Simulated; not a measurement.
## Vibrational response of MoH

All numbers below come from DFT PBE, scalar-relativistic, plane waves, PAW. Cutoff 420 eV, 24×24×24 k-points (Γ-centred), Fermi-Dirac smearing of 0.15 eV. No spin polarisation. Phonons by linear response, acoustic sum rule imposed.

Relaxed structure:
```
CELL_PARAMETERS angstrom
0.00000 2.06747 2.06747
2.06747 0.00000 2.06747
2.06747 2.06747 0.00000
ATOMIC_POSITIONS crystal
H 0.50000 0.50000 0.50000
Mo 0.00000 0.00000 0.00000
```

The structure comes from a generated guess, relaxed at this level; another structure or a mixture of phases may lie lower. In a metal, frequencies depend on the k mesh and the smearing, soft modes most.

Task: Is this structure stable against zone-centre distortions?

Result: Yes, at Γ: no optical mode is imaginary. Strains and other wave vectors aren't tested by this run.

Task: List the optical modes at Γ (i marks imaginary ones).

Result:
```json
{"frequency (cm⁻¹)": "875", "degeneracy": "3"}
```

Cost: a run of the PBE phonon calculation behind this needed 43 s (wall time) on one thread of Arm Neoverse V2, with a peak memory of 0.85 GiB. The host was shared, so the time is rough. The program was a development build.
